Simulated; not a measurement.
Stackings of close-packed layers of CoH (capitals for Co, lower case for the other element), each relaxed to a stress under 0.05 GPa; energies count from the stacking AcBaCb (Fm-3m).

The calculation used DFT PBE, scalar-relativistic, plane waves, PAW.

Cutoff 420 eV, Gaussian smearing of 0.10 eV, energies at zero smearing, symmetry of each start kept, collinear spin where a moment is listed.

```
       start atoms k mesh excess energy (meV/atom) excess energy on a denser mesh (meV/atom) spacing of like layers (Å) a (Å) size of the moment (μB per cell) denser mesh
       AbAc*      4  18×18×9                     226.3                                      226.0                       2.470  2.513                              2.45     30×30×18
        AcBc      4  18×18×9                      16.1                                       16.0                       2.141  2.622                              2.58     30×30×18
    AcBcAbCb      8  18×18×5                         -                                        2.0                       2.140  2.618                              4.85     30×30×10
AcBaCbAbCaBc     12  18×18×3                         -                                        1.2                       2.139  2.619                              7.36      30×30×6
  AcBcAbCaBc     10  18×18×4                       3.5                                        3.5                       2.139  2.619                              6.13      30×30×8
```

Zero in every row: gap on the mesh (eV).

* ends far from its start.

Small energy differences in metals hang on the k mesh (about 10 mJ/m² or 1 to 2 meV/atom on the mesh of the relaxation).

Cost: 5 runs of about 16 core-minutes in all, on Intel Xeon 6975P-C (Granite Rapids) (shared hosts).